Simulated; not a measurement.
Input and command of a calculation (plane waves; scalar-relativistic PAW potentials unless the input names others):

```yaml
crystal:
  lattice:
    - [3.1423468078, 0.0, 0.0]
    - [-1.5711734039, 2.7213521631, 0.0]
    - [0.0, 0.0, 28.0]
  atoms:
    - { symbol: Ga, position: [0.3333333333, 0.6666666667, 0.5] }
    - { symbol: "N", position: [0.6666666667, 0.3333333333, 0.5] }
  periodic: [true, true, false]
basis:
  ecutwfc: 420
kpoints:
  mp_grid: { grid: [12, 12, 1] }
hamiltonian:
  xc: pbe
  dispersion: d3bj
scf:
  occupations: { method: gaussian, width: 0.02 }
  max_iter: 80
output:
  forces: true
  eigenvalues: true
  stress: true
relax:
  adjacent_minimum: "off"
  f_tol: 0.01
  max_steps: 40
  max_displacement: 2.0
```

```bash
dft run input.yaml --threads 1 --pin off --max-ram 2560MiB --backend cpu --events-out ev --progress --plain --runs-dir out
```

Abridged log:
```
Warning: output.stress: scf.convergence.dr2_threshold = 1e-7 eV (the SCF's general default) is looser than the 2e-10 eV advised for a printed stress (1e-10 eV for each atom of the cell: 2). ...
Basis set: ecut = 420 eV, 4665 PW (Γ), exchange–correlation on 48×48×384 points (8 copies of the dense FFT grid, shifted against one another)
Bands: 13, of which v1, the nominal top of the filled ones, is band 9 counted from 1 (8 counted from 0)
Symmetry: 12 space group operations
k-points: 19 of 144 (time reversal used)
SCF iter   1: F=—  HF=-4167.334373 eV  |F-HF|=—  |Δ(HF+E_count)|=         —  Δρ=1.66e-3  dr2=4.71e-3  ethr=1.77e-3  ⟨swp⟩=8.4  Hψ=1855  notcnv=0
SCF iter   2: F=—  HF=-4167.335330 eV  |F-HF|=—  |Δ(HF+E_count)|=   9.57e-4  Δρ=8.32e-4  dr2=1.44e-3  ethr=2.61e-5  ⟨swp⟩=3.9  Hψ=787  notcnv=0
SCF iter   3: F=—  HF=-4167.335498 eV  |F-HF|=—  |Δ(HF+E_count)|=   1.67e-4  Δρ=3.94e-4  dr2=2.17e-4  ethr=7.97e-6  ⟨swp⟩=2.4  Hψ=426  notcnv=0
SCF iter   4: F=—  HF=-4167.335687 eV  |F-HF|=—  |Δ(HF+E_count)|=   1.89e-4  Δρ=1.02e-4  dr2=1.51e-5  ethr=1.20e-6  ⟨swp⟩=2.8  Hψ=504  notcnv=0
SCF iter   5: F=—  HF=-4167.335698 eV  |F-HF|=—  |Δ(HF+E_count)|=   1.08e-5  Δρ=1.90e-5  dr2=5.61e-7  ethr=8.37e-8  ⟨swp⟩=2.7  Hψ=481  notcnv=0
SCF iter   6: F=-4167.335704 eV  HF=-4167.335703 eV  |F-HF|=3.18e-7  |Δ(HF+E_count)|=   5.48e-6  Δρ=4.66e-6  dr2=2.48e-8  ethr=5.56e-10  ⟨swp⟩=14.7  Hψ=1898  notcnv=0
SCF iter   7: F=-4167.335704 eV  HF=-4167.335704 eV  |F-HF|=1.42e-9  |Δ(HF+E_count)|=   3.55e-7  Δρ=5.74e-7  dr2=7.00e-10  ethr=1.38e-10  ⟨swp⟩=6.7  Hψ=1396  notcnv=0
SCF iter   8: F=-4167.335704 eV  HF=-4167.335704 eV  |F-HF|=6.06e-10  |Δ(HF+E_count)|=   1.02e-9  Δρ=1.33e-7  dr2=2.82e-11  ethr=3.89e-12  ⟨swp⟩=2.1  Hψ=748  notcnv=0
SCF iter   9: F=-4167.335704 eV  HF=-4167.335704 eV  |F-HF|=6.37e-12  |Δ(HF+E_count)|=  6.05e-10  Δρ=1.26e-8  dr2=2.75e-13  ethr=1.00e-12  ⟨swp⟩=2.1  Hψ=799  notcnv=0
SCF 1 converged in 9 iterations: F = -4167.335704 eV  dr2 = 2.75e-13
relax step   1: F+E_penalty+E_count = -4167.33570383 eV  Δ(F+E_penalty+E_count) = +0.000e0 eV  max|allowed force component| = 1.480e-16 eV/Å  Δτ_max = 0.0000 Å  (9 SCF iters, accepted)
SCF converged after 9 iterations
Free energy (F): -4167.335704 eV
Harris-Foulkes:  -4167.335704 eV  (|F-HF|=6.37e-12)
Internal energy: -4167.335704 eV  (E = F + TS)
E sigma→0 (E₀):  -4167.335704 eV
Fermi energy:    -4.007201 eV
  E_disp       = -0.184894  (pairwise vdW)
--- Forces (eV/Å), atoms counted from 1 ---
  atom   1  Ga     0.00000000     0.00000000     0.00000000
  atom   2  N      0.00000000     0.00000000     0.00000000
--- 2D stress c σ (N/m, compression-positive) ---
        4.491222       0.000000       0.000000
        0.000000       4.491222       0.000000
        0.000000       0.000000       0.000000
  P = ½ c Tr σ = 4.4912 N/m
  ° read free of the cell's end (the report's vacuum.weakly_bound_levels)
--- Relaxed structure (1 steps of the walk, 1 accepted, 0 SCFs on fresh bases) ---
  F+E_penalty+E_count = -4167.33570383 eV   max|allowed force component| = 1.480e-16 eV/Å
  cell:  # Å, volume = 239.4401 Å³
    - [3.14234680, 0.0, 0.0]
    - [-1.57117340, 2.72135216, 0.0]
    - [0.0, 0.0, 28.0]
  atoms:
    - { symbol: Ga, position: [0.33333333, 0.66666666, 0.5] }
    - { symbol: N, position: [0.66666666, 0.33333333, 0.5] }
```

One setting here is unusual or wrong in general: relaxation steps far too long (relax.max_displacement: not typed → 2.0). For this cell it did little harm to the result: the run converged in 9 SCF iterations with an energy at zero smearing within 0.01 meV/atom of the reference's, largest force 0.000 eV/Å, gap on the mesh 2.52 eV. A reference run from the same start on usual settings converged, and the end of its own relaxation has largest force 0.000 eV/Å, gap on the mesh 2.52 eV.

It took 14 s on 1 thread of AMD EPYC 7R43 64-Core Processor (Zen 3), on a shared host, peak memory 0.47 GiB.